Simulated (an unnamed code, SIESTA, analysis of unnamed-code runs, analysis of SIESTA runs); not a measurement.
# V_Cl in SrCl2 (Fm-3m): levels against the size of the cell (SIESTA), part 2 of 3

Question: how do the transition levels of V_Cl in SrCl2 (Fm-3m) move as the supercell grows, and does the point-charge correction take the size dependence out? The smallest model is a cell of 24 host atoms with 1 Cl taken out.

SIESTA 5.4.2; SIESTA numerical-orbital DFT, PBEsol, DZP basis, PseudoDojo 0.4.1 potentials converted to PSML; charged supercells of growing size in a uniform background.

So far. Step 2 (The host's cell): Its volume ends at 77.03 Å³, and the gap on a dense mesh is 5.38 eV.

## Step 3: 24 host atoms, images 9.6 Å apart

Level of this step: SIESTA numerical-orbital DFT, PBEsol, DZP basis, PseudoDojo 0.4.1 potentials converted to PSML; relaxation of all atoms of a defect supercell at fixed charge in a uniform background (SIESTA).

The defect-free supercell is relaxed from displaced atoms, and its energy is tested against a dense mesh; then each charge state relaxes from random displacements.

Input file defect.fdf:

```
SystemName                      Sr8Cl15
SystemLabel                     defect
NumberOfSpecies                 3
NumberOfAtoms                   24
%block ChemicalSpeciesLabel
  1   38 Sr
  2   17 Cl
  3  -17 Cl_ghost
%endblock ChemicalSpeciesLabel
LatticeConstant                 1.0 Ang
%block LatticeVectors
     0.000090000     6.754216000     6.754216000
     6.754216000     0.000090000     6.754216000
     6.754216000     6.754216000     0.000090000
%endblock LatticeVectors
AtomicCoordinatesFormat         Fractional
%block AtomicCoordinatesAndAtomicSpecies
     0.000000000     0.000000000     0.000000000  1
     0.124999537     0.124999537     0.124999537  2
     0.000000000     0.000000000     0.500000000  1
     0.375000463     0.375000463     0.875000463  2
     0.127682220     0.119781649     0.623337554  2
     0.000000000     0.500000000     0.000000000  1
     0.375000463     0.875000463     0.375000463  2
     0.123345442     0.619843422     0.127334466  2
     0.001469657     0.504411764     0.499877249  1
     0.375000463     0.875000463     0.875000463  2
     0.129433836     0.626885294     0.624248905  2
     0.500000000     0.000000000     0.000000000  1
     0.875000463     0.375000463     0.375000463  2
     0.625878168     0.126779625     0.128534617  2
     0.497831718    -0.003388509     0.499374117  1
     0.875000463     0.375000463     0.875000463  2
     0.627243550     0.118732424     0.625916287  2
     0.498366338     0.495800376    -0.000039835  1
     0.875000463     0.875000463     0.375000463  2
     0.619342839     0.625671160     0.129720063  2
     0.505585055     0.499319605     0.495189807  1
     0.875000463     0.875000463     0.875000463  2
     0.624999537     0.624999537     0.624999537  2
     0.375000463     0.375000463     0.375000463  3
%endblock AtomicCoordinatesAndAtomicSpecies
%block kgrid.MonkhorstPack
    1   0   0  0.25
    0   1   0  0.25
    0   0   1  0.25
%endblock kgrid.MonkhorstPack
XC.Functional                   GGA
XC.Authors                      PBEsol
PAO.BasisSize                   DZP
PAO.EnergyShift                 0.02 Ry
Mesh.Cutoff                     300 Ry
NetCharge                       1.0
OccupationFunction              FD
ElectronicTemperature           0.01 eV
MaxSCFIterations                150
SCF.MustConverge                true
SCF.Mixer.Method                Pulay
SCF.Mixer.Weight                0.2
SCF.Mixer.History               10
SCF.DM.Tolerance                3.0e-4
SCF.H.Tolerance                 3.0e-3 eV
WriteForces                     true
Charge.Mulliken                 end
SaveRho                         true
SaveElectrostaticPotential      true
Charge.Hirshfeld                end
Charge.Voronoi                  end
MD.TypeOfRun                    Broyden
MD.Steps                        90
MD.MaxForceTol                  0.04 eV/Ang
MD.MaxDispl                     0.15 Ang
WriteCoorStep                   true
AtomCoorFormatOut               Fractional
%block Geometry.Constraints
  atom [24]
%endblock Geometry.Constraints
```

Launch:

```bash
> OMP_NUM_THREADS=1 mpirun -n 2 siesta defect.fdf > defect.out
```

The log of the run:

```text
Version         : 5.4.2

                           ***********************
                           *  WELCOME TO SIESTA  *
                           ***********************

[...]
reinit: Reading from file defect.fdf

reinit: -----------------------------------------------------------------------
reinit: System Name: Sr8Cl15
reinit: -----------------------------------------------------------------------
reinit: System Label: defect
reinit: -----------------------------------------------------------------------

initatom: Reading input for the pseudopotentials and atomic orbitals ----------
Species number:   1 Atomic number:   38 Label: Sr
Species number:   2 Atomic number:   17 Label: Cl
Species number:   3 Atomic number:  -17 Label: Cl_ghost (floating PAOs)

[... pseudopotential checks and orbital generation ...]

prinput: Basis input

PAO.BasisType split

%block ChemicalSpeciesLabel
    1   38 Sr                      # Species index, atomic number, species label
    2   17 Cl                      # Species index, atomic number, species label
    3  -17 Cl_ghost                # Species index, atomic number, species label
%endblock ChemicalSpeciesLabel

%block PAO.Basis                 # Define Basis set
# WARNING: This information might be incomplete!
Sr                    4                    # Species label, number of l-shells
 n=4   0   1                         # n, l, Nzeta
   3.286
   1.000
 n=5   0   2                         # n, l, Nzeta
   8.017      6.317
   1.000      1.000
 n=4   1   1                         # n, l, Nzeta
   3.820
   1.000
 n=5   1   1                         # n, l, Nzeta
   8.017
   1.000
Cl                    2                    # Species label, number of l-shells
 n=3   0   2                         # n, l, Nzeta
   3.812      2.730
   1.000      1.000
 n=3   1   2 P   1                   # n, l, Nzeta, Polarization, NzetaPol
   4.594      3.306
   1.000      1.000
Cl_ghost              2                    # Species label, number of l-shells
 n=3   0   2                         # n, l, Nzeta
[...]
n=3   1   2 P   1                   # n, l, Nzeta, Polarization, NzetaPol
[...]
%endblock PAO.Basis

prinput: ----------------------------------------------------------------------

coor:   Atomic-coordinates input format  =     Fractional

[...]
siesta: System type = bulk

initatomlists: Number of atoms, orbitals, and projectors:     24   280   414

[... echo of the settings ...]

siesta: k-grid: Number of k-points = 1
siesta: k-points from Monkhorst-Pack grid
siesta: k-cutoff (effective) =     4.776 Ang
siesta: k-point supercell and displacements
siesta: k-grid:     1     0     0      0.250
siesta: k-grid:     0     1     0      0.250
siesta: k-grid:     0     0     1      0.250

diag: Algorithm                                     = D&C
diag: Absolute tolerance                            =  0.100E-15
diag: Orthogonalization factor                      =  0.100E-05

superc: Internal auxiliary supercell:     3 x     3 x     3  =      27
superc: Number of atoms, orbitals, and projectors:    648   7560  11178

siesta: Constraint (1): pos
  [ 24 ]

                     ====================================
                        Begin Broyden opt. move =      0
                     ====================================

[...]
superc: Internal auxiliary supercell:     3 x     3 x     3  =      27
superc: Number of atoms, orbitals, and projectors:    648   7560  11178

outcell: Unit cell vectors (Ang):
        0.000090    6.754216    6.754216
        6.754216    0.000090    6.754216
        6.754216    6.754216    0.000090

outcell: Cell vector modules (Ang)   :    9.551904    9.551904    9.551904
outcell: Cell angles (23,13,12) (deg):     59.9991     59.9991     59.9991
outcell: Cell volume (Ang**3)        :    616.2347
[...]
Initializing Density Matrix...

[...]
DM filled with atomic data:
Note: For starting DM, Qtot, Tr[D*S] =        184.00000000        185.00000000

[...]
Stress tensor Voigt[x,y,z,yz,xz,xy] (kbar):        1.09        1.06        1.11        0.35        0.10        0.02
[...]
====================================
                        Begin Broyden opt. move =      6
                     ====================================

[...]
Re-using DM from previous geometries...
Number of DMs in history: 1
 DM extrapolation coefficients:
1   1.00000
New DM after history re-use:

[...]
iscf     Eharris(eV)        E_KS(eV)     FreeEng(eV)     dDmax    Ef(eV) dHmax(eV)
[...]
scf:    2   -14137.286740   -14137.290793   -14137.290793  0.003374 -3.168900  0.069652
   scf:    3   -14137.293349   -14137.292618   -14137.292618  0.002024 -3.166707  0.008629
   scf:    4   -14137.292621   -14137.292620   -14137.292620  0.000131 -3.169183  0.002864

SCF Convergence by DM+H criterion
[...]
SCF cycle converged after 4 iterations

[...]
siesta: E_KS(eV) =           -14137.2926

siesta: Atomic forces (eV/Ang):
     1    0.004305   -0.001386   -0.000747
     2   -0.003054    0.005627   -0.006383
     3    0.002545    0.006439   -0.002867
     4    0.011540    0.009616    0.004670
     5   -0.002664    0.011188    0.015292
     6   -0.002101    0.005865    0.006733
[...]
22   -0.007796   -0.002287    0.001560
    23    0.001455   -0.005018   -0.000049
    24    0.001839   -0.004813   -0.000568
   Tot    0.010114   -0.001948    0.005705
   Max    0.020843
   Res    0.007925    sqrt( Sum f_i^2 / 3N )
   Max    0.020843    constrained

Stress tensor Voigt[x,y,z,yz,xz,xy] (kbar):        0.76        0.73        0.79        0.34        0.09        0.11
[...]
outcoor: Relaxed atomic coordinates (fractional):
    0.00110049    0.00044217    0.00107868   1       1  Sr
    0.12502327    0.12503817    0.12489682   2       2  Cl
    0.00128232    0.00049351    0.49684959   1       3  Sr
    0.37545047    0.37470432    0.87415903   2       4  Cl
    0.13964839    0.13900900    0.61127096   2       5  Cl
    0.00031887    0.49685643    0.00113440   1       6  Sr
    0.37618079    0.87310609    0.37529392   2       7  Cl
    0.13937946    0.61015914    0.13980728   2       8  Cl
   -0.01219316    0.50421083    0.50491605   1       9  Sr
    0.37560981    0.87343623    0.87479532   2      10  Cl
[...]
0.49700237    0.00055305    0.00122531   1      12  Sr
[...]
0.50460982   -0.01518875    0.50506225   1      15  Sr
[...]
0.50407975    0.50397289   -0.01363507   1      18  Sr
[...]
0.60997758    0.60960030    0.13964558   2      20  Cl
    0.50614464    0.50300690    0.50468597   1      21  Sr
    0.87445378    0.87465993    0.87514498   2      22  Cl
    0.62609192    0.62366208    0.62506093   2      23  Cl
    0.37500046    0.37500046    0.37500046   3      24  Cl_ghost

[...]
siesta: Final energy (eV):
siesta:  Band Struct. =   -2889.518774
siesta:       Kinetic =    4353.733452
siesta:       Hartree =    2508.501458
[...]
siesta:         Exch. =   -3349.454885
siesta:         Corr. =    -300.080601
[...]
siesta:   Exch.-corr. =   -3649.535486
siesta:  Ion-electron =   -9280.421333
siesta:       Ion-ion =   -8069.570711
[...]
siesta:         Total =  -14137.292620
siesta:         Fermi =      -3.169183

siesta: Stress tensor (static) (eV/Ang**3):
siesta:     0.000475    0.000069    0.000053
siesta:     0.000069    0.000456    0.000214
siesta:     0.000053    0.000214    0.000491

siesta: Cell volume =        616.234702 Ang**3

siesta: Pressure (static):
siesta:                Solid            Molecule  Units
siesta:          -0.00000516         -0.00000364  Ry/Bohr**3
siesta:          -0.00047408         -0.00033396  eV/Ang**3
siesta:          -0.75955865         -0.53505611  kBar

[...]
mulliken: Qtot =      184.000

Mulliken Atomic Populations:
Atom #   charge [q] valence [e]  Species
     1     0.439440    9.560560  Sr
     2    -0.196929    7.196929  Cl
     3     0.439327    9.560673  Sr
     4    -0.192109    7.192109  Cl
     5    -0.159312    7.159312  Cl
     6     0.439515    9.560485  Sr
     7    -0.191845    7.191845  Cl
     8    -0.159830    7.159830  Cl
     9     0.483412    9.516588  Sr
    10    -0.189511    7.189511  Cl
[...]
12     0.439693    9.560307  Sr
[...]
15     0.483423    9.516577  Sr
[...]
18     0.482692    9.517308  Sr
[...]
20    -0.157013    7.157013  Cl
    21     0.483647    9.516353  Sr
    22    -0.146230    7.146230  Cl
    23    -0.239166    7.239166  Cl
    24     6.985272    0.014728  Cl_ghost
 Total     8.000000

[...]
Job completed
```

Hardware: 2 MPI ranks of Arm Neoverse N1, shared host.

The steps and moves of this run count from the displaced start.

Relaxation path:

```tsv
step	energy less that of the first step (eV)	largest force (eV/Å)
0	0.0000	0.8652
1	-0.1235	0.7773
2	-0.5540	0.3418
3	-0.5714	0.3163
4	-0.6424	0.0782
5	-0.6372	0.1136
6	-0.6451	0.0290
```

The atoms that moved most (Å):

```tsv
atom	dx	dy	dz	length
Cl17	0.027	-0.214	0.020	0.216
Cl5	0.048	-0.001	0.211	0.216
Cl11	-0.201	-0.015	-0.035	0.205
Cl8	0.019	0.192	0.043	0.198
Cl20	-0.042	0.004	-0.172	0.177
Cl14	0.164	-0.019	-0.015	0.166
Sr21	0.089	0.068	0.029	0.115
Sr9	0.032	-0.058	-0.094	0.115
```

The relaxed structure:

```xyz
23
Lattice="0.0001 6.7542 6.7542 6.7542 0.0001 6.7542 6.7542 6.7542 0.0001" Properties=species:S:1:pos:R:3 pbc="T T T"
Sr    0.0103    0.0147    0.0104
Cl    1.6881    1.6880    1.6890
Sr    3.3592    3.3645    0.0120
Cl    8.4351    8.4402    5.0668
Cl    5.0676    5.0719    1.8822
Sr    3.3635    0.0099    3.3580
Cl    8.4320    5.0757    8.4380
Cl    5.0654    1.8857    5.0626
Sr    6.8159    3.3280    3.3232
Cl   11.8080    8.4456    8.4364
Cl    8.2494    5.0763    5.0738
Sr    0.0121    3.3651    3.3606
Cl    5.0698    8.4513    8.4464
Cl    1.8890    5.0765    5.0685
Sr    3.3088    6.8195    3.3057
Cl    8.4407   11.8100    8.4388
Cl    5.0571    8.2507    5.0585
Sr    3.3119    3.3126    6.8086
Cl    8.4376    8.4445   11.8080
Cl    5.0606    5.0632    8.2373
Sr    6.8062    6.8274    6.8161
Cl   11.8186   11.8172   11.8140
Cl    8.4342    8.4506    8.4412
```

The atoms nearest to the centre after the run:

```tsv
atom	distance (Å)
Sr9	3.020
Sr18	3.031
Sr21	3.033
Sr15	3.043
Cl20	3.172
Cl14	3.177
Cl8	3.180
Cl5	3.184
Cl11	3.184
Cl17	3.185
```

At one point at (¼, ¼, ¼), where the host's energy differs from that of the run that gives the band edges, on a denser mesh, by 2 meV an atom:

```tsv
charge	moment (μB)	outcome	structures computed	largest displacement of a host atom from its site (Å)	lowest empty less highest filled level (eV)
+1	0	converged	7	0.20	5.10
0	1	converged	5	0.07	0.88
```

By state, in eV; the first energy still holds the atoms taken out or put in:

```tsv
charge	moment (μB)	energy over the host, electrons at the valence top	point-charge term	potential shift at far sites	its spread	correction
0	1	448.190	0.000	-	-	0.000
+1	0	443.856	0.313	-0.129	0.184	0.184
```

The relaxation ends 28 meV an atom lower, with a largest force of 0.029 eV/Å on the free atoms.

## Step 4: 81 host atoms, images 14.3 Å apart

The cell grows by a factor of 3.4 in atoms. The interaction of a charge with its images falls as 1/L, the strain field gets room, and the defect's band narrows.

Input file defect.fdf:

```
SystemName                      Sr27Cl53
SystemLabel                     defect
NumberOfSpecies                 3
NumberOfAtoms                   81
%block ChemicalSpeciesLabel
  1   38 Sr
  2   17 Cl
  3  -17 Cl_ghost
%endblock ChemicalSpeciesLabel
LatticeConstant                 1.0 Ang
%block LatticeVectors
     0.000135000    10.131324000    10.131324000
    10.131324000     0.000135000    10.131324000
    10.131324000    10.131324000     0.000135000
%endblock LatticeVectors
AtomicCoordinatesFormat         Fractional
%block AtomicCoordinatesAndAtomicSpecies
     0.000000000     0.000000000     0.000000000  1
     0.250000308     0.250000308     0.250000308  2
     0.083333025     0.083333025     0.083333025  2
[... 8 atom lines left out ...]
     0.083333025     0.416666358     0.083333025  2
[... 20 atom lines left out ...]
     0.416666358     0.083333025     0.416666358  2
[... 7 atom lines left out ...]
     0.583333642     0.583333642     0.583333642  2
[... 1 atom line left out ...]
     0.583333642     0.583333642     0.916666975  2
[... 5 atom lines left out ...]
     0.583333642     0.916666975     0.583333642  2
[... 17 atom lines left out ...]
     0.916666975     0.583333642     0.583333642  2
[... 13 atom lines left out ...]
     0.416666358     0.416666358     0.416666358  3
%endblock AtomicCoordinatesAndAtomicSpecies
%block kgrid.MonkhorstPack
    1   0   0  0.25
    0   1   0  0.25
    0   0   1  0.25
%endblock kgrid.MonkhorstPack
XC.Functional                   GGA
XC.Authors                      PBEsol
PAO.BasisSize                   DZP
PAO.EnergyShift                 0.02 Ry
Mesh.Cutoff                     300 Ry
NetCharge                       1.0
OccupationFunction              FD
ElectronicTemperature           0.01 eV
MaxSCFIterations                150
SCF.MustConverge                true
SCF.Mixer.Method                Pulay
SCF.Mixer.Weight                0.2
SCF.Mixer.History               10
SCF.DM.Tolerance                3.0e-4
SCF.H.Tolerance                 3.0e-3 eV
WriteForces                     true
Charge.Mulliken                 end
SaveRho                         true
SaveElectrostaticPotential      true
Charge.Hirshfeld                end
Charge.Voronoi                  end
MD.TypeOfRun                    Broyden
MD.Steps                        90
MD.MaxForceTol                  0.04 eV/Ang
MD.MaxDispl                     0.15 Ang
WriteCoorStep                   true
AtomCoorFormatOut               Fractional
%block Geometry.Constraints
  atom [81]
%endblock Geometry.Constraints
```

The log of the run:

```text
Version         : 5.4.2

                           ***********************
                           *  WELCOME TO SIESTA  *
                           ***********************

[...]
reinit: Reading from file defect.fdf

reinit: -----------------------------------------------------------------------
reinit: System Name: Sr27Cl53
reinit: -----------------------------------------------------------------------
reinit: System Label: defect
reinit: -----------------------------------------------------------------------

initatom: Reading input for the pseudopotentials and atomic orbitals ----------
Species number:   1 Atomic number:   38 Label: Sr
Species number:   2 Atomic number:   17 Label: Cl
Species number:   3 Atomic number:  -17 Label: Cl_ghost (floating PAOs)

[... pseudopotential checks and orbital generation ...]

prinput: Basis input

PAO.BasisType split

%block ChemicalSpeciesLabel
    1   38 Sr                      # Species index, atomic number, species label
    2   17 Cl                      # Species index, atomic number, species label
[...]
siesta:   Exch.-corr. =  -12634.243690
siesta:  Ion-electron =  -31218.179141
siesta:       Ion-ion =  -28287.229023
[...]
siesta:         Total =  -48781.015706
siesta:         Fermi =      -3.329554

siesta: Stress tensor (static) (eV/Ang**3):
siesta:    -0.000681    0.000231    0.000234
siesta:     0.000231   -0.000654    0.000241
siesta:     0.000234    0.000241   -0.000697

siesta: Cell volume =       2079.792118 Ang**3

siesta: Pressure (static):
siesta:                Solid            Molecule  Units
siesta:           0.00000738          0.00000721  Ry/Bohr**3
siesta:           0.00067725          0.00066221  eV/Ang**3
siesta:           1.08508016          1.06098530  kBar

[...]
mulliken: Qtot =      640.000

Mulliken Atomic Populations:
Atom #   charge [q] valence [e]  Species
     1     0.391487    9.608513  Sr
     2    -0.205012    7.205012  Cl
     3    -0.186218    7.186218  Cl
     4     0.388872    9.611128  Sr
     5    -0.161484    7.161484  Cl
[...]
7     0.391592    9.608408  Sr
[...]
75     0.396606    9.603394  Sr
[...]
78     0.389888    9.610112  Sr
    79    -0.176757    7.176757  Cl
    80    -0.189747    7.189747  Cl
    81     6.976887    0.023113  Cl_ghost
 Total     8.000000

[...]
Job completed
```

At one point at (¼, ¼, ¼), where the host's energy differs from that of the run that gives the band edges, on a denser mesh, by 2 meV an atom:

```tsv
charge	moment (μB)	outcome	structures computed	largest displacement of a host atom from its site (Å)	lowest empty less highest filled level (eV)
+1	0	converged	8	0.30	5.30
0	1	converged	6	0.08	0.97
```

By state, in eV; the first energy still holds the atoms taken out or put in:

```tsv
charge	moment (μB)	energy over the host, electrons at the valence top	point-charge term	potential shift at far sites	its spread	correction
0	1	448.228	0.000	-	-	0.000
+1	0	443.718	0.209	0.065	0.054	0.274
```

The relaxation ends 14 meV an atom lower, with a largest force of 0.037 eV/Å on the free atoms.

(Continued in part 3 of 3.)

[Logs are printed without paths, hosts, clocks, repeated set-up lines and the standing remarks that a program may print on its own settings, such as how far it seeks lower states.]

[Hosts, paths, dates, database ids (printed as entryN), source tags and the programs' standing remarks are cut or masked in the printed files.]

[Charge tables in the logs are Mulliken or Hirshfeld populations, whose sizes and signs can differ; where basis functions stand at a vacancy, SIESTA counts their charge against the missing atom's valence.]
